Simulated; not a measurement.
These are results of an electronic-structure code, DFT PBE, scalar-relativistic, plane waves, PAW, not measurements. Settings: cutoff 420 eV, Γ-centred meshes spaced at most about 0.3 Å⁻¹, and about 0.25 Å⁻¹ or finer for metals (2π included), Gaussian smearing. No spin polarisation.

All energies are static (0 K, no zero-point motion).

**Question.** Order these relaxed structures of Mg₃CdS₂ by energy, lowest first, with the energy over the lowest of them.
A.

```xyz
6
Lattice="4.6291 0.0000 0.0000 -2.3146 4.0090 0.0000 0.0000 0.0000 7.3263" Properties=species:S:1:pos:R:3 pbc="T T T"
Mg    0.0000    0.0000    3.6632
Mg    0.0000    2.6726    0.0000
Mg    0.0000    2.6726    3.6632
Cd    0.0000    0.0000    0.0000
S     2.3146    1.3363    2.1216
S     2.3146    1.3363    5.2047
```

B.

```xyz
6
Lattice="5.2546 0.0000 0.0000 -2.6273 4.5506 0.0000 0.0000 0.0000 9.5805" Properties=species:S:1:pos:R:3 pbc="T T T"
Mg    0.0000    3.0337    4.7902
Mg    2.6273    1.5169    4.7902
Mg    0.0000    0.0000    0.0000
Cd    0.0000    0.0000    4.7902
S     0.0000    0.0000    2.2649
S     0.0000    0.0000    7.3156
```

C.

```xyz
6
Lattice="6.0758 0.0000 0.0000 -3.0379 5.2618 0.0000 0.0000 0.0000 11.5703" Properties=species:S:1:pos:R:3 pbc="T T T"
Mg    4.5924    0.8564    5.7852
Mg    3.0379    3.5489    5.7852
Mg    1.4834    0.8564    5.7852
Cd    0.0000    0.0000    0.0000
S     0.0000    0.0000    7.5308
S     0.0000    0.0000    4.0395
```

D.

```xyz
6
Lattice="3.1598 1.8243 5.0009 -3.1598 1.8243 5.0009 0.0000 -3.6486 5.0009" Properties=species:S:1:pos:R:3 pbc="T T T"
Mg   -1.5799   -0.9121    5.0009
Mg    1.5799   -0.9121    5.0009
Mg    0.0000    1.8243    5.0009
Cd    0.0000    0.0000    7.5013
S     0.0000    0.0000   11.6394
S     0.0000    0.0000    3.3632
```

**Answer.** D (0 meV/atom), C (110 meV/atom), B (390 meV/atom), A (435 meV/atom). Forms: D R-3m; C P-6m2; B P6/mmm; A P-6m2. Counting S atoms around Cd and Mg (those within 1.25 times the shortest such distance or 1.15 times the sum of covalent radii; a plus sign parts nearer from farther groups; the shortest distance is added where it is long for a bond; a slash parts the counts of unlike sites): D has Mg 2, Cd 6+2 from 3.7 Å; C has Mg 2, Cd 2 from 4.0 Å; B has Mg 2/6 from 3.9 Å, Cd 2; A has Mg 6 from 3.1 Å/6 from 3.4 Å, Cd 6 from 3.4 Å. All come from invented guesses. The lowest form computed isn't among them: it has space group P6/mmm (No. 191), 22.1 Å³/atom and lies 299 meV/atom below the best shown.

Weakly bound directions are ill-defined at this level, which has no dispersion term (P-6m2 at 61.6 Å³/atom), and this can change margins and order among such cells. Cells relaxed within their symmetry can be saddle points. Some types were kept out of the candidates beforehand, so the set may lack a known form.
